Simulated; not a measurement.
# CH3 on a ZnO sheet in every 14 sites: bands and core levels

Wanted: the XPS lines and the band structure of CH3 on a ZnO sheet in every 14 sites.

Main program and level: unnamed code; DFT, PBE, plane-wave PAW, default files, scalar-relativistic.

## Step 1: Starting point

The cell holds 2 atoms: 1 Zn and 1 O. Its edges and angles: a = 3.290 Å, b = 3.290 Å, c = 16.000 Å, α = 90.0°, β = 90.0°, γ = 120.0°. It derives from ZnO. Vacuum lies along c.

## Step 2: The plain sheet

The plain sheet, as typed and not relaxed, is the reference.

input.yaml

```yaml
crystal:
  lattice:
    - [3.29, 0.0, 0.0]
    - [-1.645, 2.8492235785, 0.0]
    - [0.0, 0.0, 16.0]
  atoms:
    - { symbol: Zn, position: [0.3333333333, 0.6666666667, 0.5] }
    - { symbol: O, position: [0.6666666667, 0.3333333333, 0.5] }
kpoints:
  mp_grid: { grid: [24, 24, 1] }
  band_path:
    path:
      - [0.3333333333333, 0.3333333333333, 0.0]
      - [0.0, 0.0, 0.0]
      - [0.5, 0.0, 0.0]
      - [0.3333333333333, 0.3333333333333, 0.0]
    npoints: 20
scf:
  occupations: { method: fermi_dirac, width: 0.03 }
  n_extra_bands: 8
hamiltonian:
  xc: pbe
  pseudopotentials: { kind: paw }
output:
  forces: true
  write_potential: true
  volumetric_format: []
  dos:
    projected: true
    de: 0.05
    e_range: [-30, 12]
    method: { smearing: { sigma: 0.1, scheme: gaussian } }
  fatbands: true
```

Command:

```bash
dft run input.yaml --threads 4 --pin off --max-ram 14336MiB --backend cpu --events-out ev --progress --plain --runs-dir out
```

Numbers of over 12 decimals in the logs are rounded to 6 here.

Log:

```text
scf.n_extra_bands = 8 over 9 filled bands (N_el = 18.0): the run solves 17 bands
Engine: dft, aarch64-unknown-linux-gnu
Pseudopotentials: kind: paw
Pseudopotential: Zn, paw, valence charge 12, recommended cutoff 420 eV (normal), Zn.paw
Pseudopotential: O, paw, valence charge 6, recommended cutoff 420 eV (normal), O.paw
Functional definition: PBE
  parameter kappa = 0.804
  parameter beta = 0.066725
  exchange = pbe_x(kappa = kappa, mu = beta*pi^2/3)
  correlation = pbe_c(beta = beta)
Crystal: 2 atoms, lattice volume = 149.983 Å³
Basis set: ecut = 420 eV, 2993 PW (Γ), exchange–correlation on 48×48×216 points (8 copies of the dense FFT grid, shifted against one another)
Bands: 17, of which v1, the nominal top of the filled ones, is band 9 counted from 1 (8 counted from 0)
Symmetry: 12 space group operations
Space group: P-6m2 (ITA 187), of the structure as read, at distance tolerance 5.3e-5 Å
k-points: 61 of 576 (time reversal used)
Non-local potential: Zn, projectors of the file, l = 0: 2, l = 1: 2, l = 2: 3, l = 3: 1
Non-local potential: O, projectors of the file, l = 0: 2, l = 1: 2, l = 2: 1
PAW form: soft (Blöchl's): semilocal exchange-correlation on the pseudo side does not see the compensation charge
PAW one-centre angular grid: Zn, 590 points (default); XC on 64 Gauss nodes
PAW one-centre angular grid: O, 110 points (default); XC on 64 Gauss nodes
Initial density: superposition of atomic densities (neutral atoms: chi_scale 0, normalization atom), corrected by the library's trained network
Initial wavefunctions: pseudopotential atomic-orbital guess
Functional: x = pbe(κ = 0.804, μ = 0.219515), c = pbe(β = 0.066725)
SCF iter   1: F=—  HF=-3886.400937 eV  |F-HF|=—  |Δ(HF+E_count)|=         —  Δρ=2.05e-3  dr2=3.05e-3  ethr=1.77e-3  ⟨swp⟩=6.3  Hψ=5764  notcnv=0  defer=3
preconditioner: auto → none  [insulator: Δε(μ)=1.660 eV  Ē_g=13.425 eV  σ=0.030 eV  W_gap=1.00  n_scr=8 (ndim 8)  ℏωp=12.9 eV  f_vac=0.768  D(μ)=0.00/eV (n_scr^D=0)  ε∞_Penn≈1.9]
SCF iter   2: F=—  HF=-3886.402189 eV  |F-HF|=—  |Δ(HF+E_count)|=   1.25e-3  Δρ=7.17e-4  dr2=4.96e-4  ethr=1.70e-5  ⟨swp⟩=2.0  Hψ=2409  notcnv=0  defer=132
SCF iter   3: F=—  HF=-3886.402309 eV  |F-HF|=—  |Δ(HF+E_count)|=   1.20e-4  Δρ=4.84e-4  dr2=2.04e-4  ethr=2.75e-6  ⟨swp⟩=2.0  Hψ=1750  notcnv=0  defer=132
SCF iter   4: F=—  HF=-3886.402562 eV  |F-HF|=—  |Δ(HF+E_count)|=   2.53e-4  Δρ=2.90e-4  dr2=6.87e-5  ethr=1.13e-6  ⟨swp⟩=2.4  Hψ=1618  notcnv=0  defer=132
SCF iter   5: F=—  HF=-3886.402654 eV  |F-HF|=—  |Δ(HF+E_count)|=   9.23e-5  Δρ=6.99e-5  dr2=4.90e-6  ethr=3.82e-7  ⟨swp⟩=3.0  Hψ=1773  notcnv=0  defer=132
iter 6 met the thresholds in force, and the SCF goes on: an eigenvalue changes by 39.31 meV, over its tolerance of 10.00 meV (output.eigenvalues, Limitations)
SCF iter   6: F=-3886.402668 eV  HF=-3886.402667 eV  |F-HF|=7.83e-7  |Δ(HF+E_count)|=   1.32e-5  Δρ=8.61e-6  dr2=7.86e-8  ethr=5.56e-10  ⟨swp⟩=12.6  Hψ=8277  notcnv=0
SCF iter   7: F=-3886.402668 eV  HF=-3886.402668 eV  |F-HF|=5.23e-9  |Δ(HF+E_count)|=   8.11e-7  Δρ=2.22e-6  dr2=5.03e-9  ethr=4.37e-10  ⟨swp⟩=9.5  Hψ=6847  notcnv=0
SCF 1 converged in 7 iterations: F = -3886.402668 eV  dr2 = 5.03e-9
  greatest PAW one-centre occupation: 0.988 electrons in one spin orbital (limit 2), on the Zn atom at site 0 (counted from 0), in its partial waves of l = 2
NSCF: frozen V_eff on 61 k-points
WARN: The output density's exchange-correlation potential varies sharply where the density is thin. Do not read a vacuum level from v_tot or v_xc, or from such a field of the output density. On a cell that repeats whose density bears no net charge and no dipole along the vacuum's axis use v_es (v_loc + v_h of the components); under efield.dipole_correction with no amplitude use v_es + v_field, which holds any externa [...]
SCF converged after 7 iterations
an eigenvalue changed by more than its tolerance at an iteration that met the thresholds in force, so the SCF went on 1 time: the last check found none over its tolerance
Free energy (F): -3886.402668 eV
Harris-Foulkes:  -3886.402668 eV  (|F-HF|=5.23e-9)
Internal energy: -3886.402668 eV  (E = F + TS)
E sigma→0 (E₀):  -3886.402668 eV
Fermi energy:    -2.419308 eV
--- Per-component energies (eV) ---
  E_band       = -156.095071
  E_kinetic    = 303.908720
  E_local      = -8819.365748  (includes V_loc(G=0)·N_el)
  E_nonlocal   = 665.907049
  E_hartree    = 4136.999640
  E_xc         = -209.182907
  E_vxc        = -143.706065  (∫ρ·V_xc dr)
  E_paw        = -1988.545153  (= ΣΔE_a)
  E_vpaw       = -436.841717  (= ΣTr[D̂ρ^β])
  E_aug_tail   = 0.002105  (compensation charges beyond the density's cutoff)
  E_ewald      = 2023.873626
  E_smearing   = -0.000000  (= −TS)
  E_closure    = -0.000000  (closes the sum)
  Σ components = -3886.402668   (vs F -3886.402668, Δ=0.00e0)
--- Forces (eV/Å), atoms counted from 1 ---
  atom   1  Zn     0.00000000     0.00000000     0.00000000
  atom   2  O      0.00000000    -0.00000000     0.00000000
  max |Σ_I F_I| component: 5.92e-16 eV/Å
--- Band table (eV; the first three rows and the last of 61) ---
  k-point 0: bands = [... 5 lower, -8.0146, -5.7370, -3.2678, -3.2678, -1.6140, 1.2332, 1.8377, 2.9672, ... 4 higher]
  k-point 1: bands = [... 5 lower, -8.0153, -5.7078, -3.3830, -3.2976, -1.4996, 1.2544, 1.8724, 3.0030, ... 4 higher]
  k-point 2: bands = [... 5 lower, -8.0172, -5.6234, -3.6664, -3.3850, -1.2180, 1.3171, 1.9760, 3.1097, ... 4 higher]
  k-point 60: bands = [... 5 lower, -7.3793, -6.9406, -6.8946, -3.9711, 3.5521, 3.9664, 5.6630, 6.3456, ... 4 higher]
```

The job ended after 7.3 s (4 threads of Arm Neoverse V2, shared host; peak memory 0.55 GiB).

The column dr2 measures how far the density is from self-consistency, as an energy; F and HF (Harris–Foulkes) agree once it is small.

Numbers from this step:

```yaml
free_energy: -3886.4027 eV
fermi_energy: -2.419 eV
symmetry_operations: 12
gap_on_the_k_mesh: 1.654 eV
zero_of_energy: valence-band maximum
share_of_occupied_states_in_no_projected_shell: 0.0095 of the occupied states in the window
gap_on_the_path: 1.654 eV
least_direct_gap_on_the_path: 1.654 eV
valence_top_on_path: 0 eV
ionisation_potential_upper_face: 5.231 eV
upper_vacuum_level_less_the_lowest_empty_level_kohn_sham_affinity: 3.577 eV
ionisation_potential_lower_face: 5.231 eV
```

The electronic bands at the labelled points (eV, zero at the valence-band maximum; v1 is the highest filled band, c1 the lowest empty one):

```
  point     v4     v3     v2     v1    c1    c2    c3
      K  -4.11  -3.67  -3.63  -0.70  6.82  7.23  8.93
halfway  -4.69  -2.27  -1.47  -1.34  4.22  5.39  6.72
      Γ  -4.75  -2.47   0.00   0.00  1.65  4.50  5.11
halfway  -4.71  -2.01  -1.67  -0.88  3.70  5.19  6.32
      M  -4.57  -3.73  -1.83  -0.88  6.03  6.24  7.72
halfway  -4.48  -3.76  -2.54  -0.80  6.47  6.65  8.06
      K  -4.11  -3.67  -3.63  -0.70  6.82  7.23  8.93
```

Of the projections kept (Zn1, O2, not projected), the largest for each band there; the rest of the weight can lie on other orbitals:

| point | v4 | v3 | v2 | v1 | c1 | c2 | c3 |
| --- | --- | --- | --- | --- | --- | --- | --- |
| K | Zn1 0.96 | O2 0.84 | Zn1 0.58 | O2 0.88 | not projected 1.00 | Zn1 0.68 | not projected 0.97 |
| Γ | Zn1 1.00 | O2 0.93 | O2 0.71 | O2 0.71 | Zn1 0.76 | not projected 0.96 | not projected 0.99 |
| M | Zn1 0.94 | Zn1 0.70 | O2 0.76 | O2 0.88 | Zn1 0.52 | not projected 0.99 | not projected 0.78 |
| K | Zn1 0.96 | O2 0.84 | Zn1 0.58 | O2 0.88 | not projected 1.00 | Zn1 0.68 | not projected 0.97 |

From the valence-band maximum. Table of planar mean, electrostatic potential by z:

| z (Å) | planar mean, electrostatic potential (eV) |
| --- | --- |
| 0.00 | 5.23 |
| 0.44 | 5.23 |
| 0.89 | 5.23 |
| 1.33 | 5.23 |
| 1.78 | 5.23 |
| 2.07 | 5.23 |
| 2.52 | 5.23 |
| 2.96 | 5.23 |
| 3.41 | 5.23 |
| 3.85 | 5.23 |
| 4.30 | 5.23 |
| 4.74 | 5.23 |
| 5.19 | 5.22 |
| 5.63 | 5.20 |
| 5.93 | 5.15 |
| 6.37 | 4.95 |
| 6.81 | 4.15 |
| 7.26 | 0.391 |
| 7.70 | -9.84 |
| 8.15 | -12.2 |
| 8.59 | -2.80 |
| 9.04 | 3.58 |
| 9.48 | 4.79 |
| 9.93 | 5.12 |
| 10.22 | 5.18 |
| 10.67 | 5.22 |
| 11.11 | 5.23 |
| 11.56 | 5.23 |
| 12.00 | 5.23 |
| 12.44 | 5.23 |
| 12.89 | 5.23 |
| 13.33 | 5.23 |
| 13.78 | 5.23 |
| 14.07 | 5.23 |
| 14.52 | 5.23 |
| 14.96 | 5.23 |
| 15.41 | 5.23 |
| 15.85 | 5.23 |

The spectra weight each projected shell by its atomic cross section (Dirac–Hartree–Slater) and angular factor, for unpolarised light with the analyser at 60° from the beam. Broadening, on top of any smearing of the DOS itself: a Gaussian of 0.6 eV and a Lorentzian of 0.05 eV plus 0.05 times the binding energy (full widths), Fermi edge at 20 K. Each atom is damped by exp[−depth/(λ cos θ)], θ = 60° from the normal, λ from the universal curve. Curves are cut 10 eV under the photon energy, above any shell that the free atom's threshold puts out of reach, or at the lower edge of the window: 11.2 eV at 21.2 eV, 19.2 eV at 60 eV, 19.2 eV at 1486.7 eV and 19.2 eV at 5414.7 eV. Dipole terms alone, which is rough above 3 keV; no background, satellites or final-state effects.

Share of each shell in the spectrum's area (%), by photon energy:

| shell | 21.2 eV | 60 eV | 1486.7 eV | 5414.7 eV |
| --- | --- | --- | --- | --- |
| Zn 4s | 0.0 | 0.2 | 1.9 | 12.0 |
| Zn 3d | 20.1 | 60.6 | 81.8 | 53.3 |
| O 2s | 0.0 | 5.4 | 13.7 | 32.7 |
| O 2p | 79.8 | 33.8 | 2.5 | 1.6 |

Cross sections used, in Mb an electron:

```csv
shell,21.2 eV,60 eV,1486.7 eV,5414.7 eV
Zn 4s,0.018,0.040,4.0e-4,2.8e-5
Zn 3d,0.39,0.93,0.0011,8.0e-6
O 2s,-,0.41,9.4e-4,2.4e-5
O 2p,2.7,0.89,6.3e-5,4.6e-7
```

[end of part 1 of 4]

[Logs are printed without paths, hosts, clocks, repeated set-up lines and the standing remarks that a program may print on its own settings, such as how far it seeks lower states.]

[Hosts, paths, dates, database ids (printed as entryN), source tags and the programs' standing remarks are cut or masked in the printed files.]

[Maps of the electrostatic potential energy from the program leave out the sawtooth potential of an applied field or a dipole correction, so their vacuum need not be flat; work functions include it.]
